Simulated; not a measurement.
Method: DFT PBE, scalar-relativistic, plane waves, PAW. Settings: cutoff 420 eV, Γ-centred meshes spaced at most about 0.3 Å⁻¹, and about 0.25 Å⁻¹ or finer for metals (2π included), Gaussian smearing. No spin polarisation.

Each guess is relaxed in cell and atoms at zero pressure, on a coarse mesh first where it starts far from rest and then on a converged one. The steps can't lower the symmetry of the start, but it can rise. Energies are static (0 K, no zero-point motion).

Two unrelaxed guesses for MgTe₅:

A.

Space group P-62m (No. 189). a = 6.515 Å, b = 6.515 Å, c = 5.974 Å, α = 90.00°, β = 90.00°, γ = 120.00°
| atom | site | symmetry | x | y | z |
| --- | --- | --- | --- | --- | --- |
| Mg | 1a | -62m | 0.0000 | 0.0000 | 0.0000 |
| Te | 3g | m2m | 0.3130 | 0.0000 | 0.5000 |
| Te | 2c | -6.. | 0.3333 | 0.6667 | 0.0000 |

B.

Space group P6/mmm (No. 191). a = 6.572 Å, b = 6.572 Å, c = 5.173 Å, α = 90.00°, β = 90.00°, γ = 120.00°
```csv
atom,site,symmetry,x,y,z
Mg,1a,6/mmm,0.0000,0.0000,0.0000
Te,3g,mmm,0.0000,0.5000,0.5000
Te,2c,-6m2,0.3333,0.6667,0.0000
```

Question: Do they relax into the same structure? If not, which is lower?

Answer: No. A ends lower, by 0.32 eV/atom. A: P-62m at 36.6 Å³/atom → P-62m at 30.7 Å³/atom; B: P6/mmm at 32.3 Å³/atom → P6/mmm (CaCu5 type) at 32.5 Å³/atom. Counting Te atoms around Mg (those within 1.25 times the shortest such distance or 1.15 times the sum of covalent radii, 1.27 where that leaves under three; a plus sign parts nearer from farther groups; the shortest distance is added where it exceeds 1.18 times the sum of covalent radii), the end of A has Mg 6 and the end of B has Mg 6+12 from 3.7 Å. End of A. Conventional cell: a = 7.163 Å, c = 4.139 Å. Mg is surrounded by 6 Te at 3.06 Å; Te on a site of symmetry m2m is surrounded by 2 Mg at 3.06 Å and 4 Te at 3.22 Å; Te on a site of symmetry -6 has 6 Te at 3.22 Å. End of B. Conventional cell: a = 6.411 Å, c = 5.481 Å. Mg is surrounded by 6 Te at 3.70 Å and 12 Te at 4.22 Å; Te on a site of symmetry mmm is surrounded by 8 Te at 3.21–3.31 Å and 4 Mg at 4.22 Å; Te on a site of symmetry -6m2 is surrounded by 6 Te at 3.31 Å, 3 Te at 3.70 Å and 3 Mg at 3.70 Å.

Ends held by symmetry can be saddle points. Neither end is the lowest form computed: that has space group P4/mmm (No. 123) and lies 170 meV/atom below the better end. Spin–orbit coupling, which can matter for Te, is left out. Some candidate types were left out of the draw beforehand, so a known form may be missing.
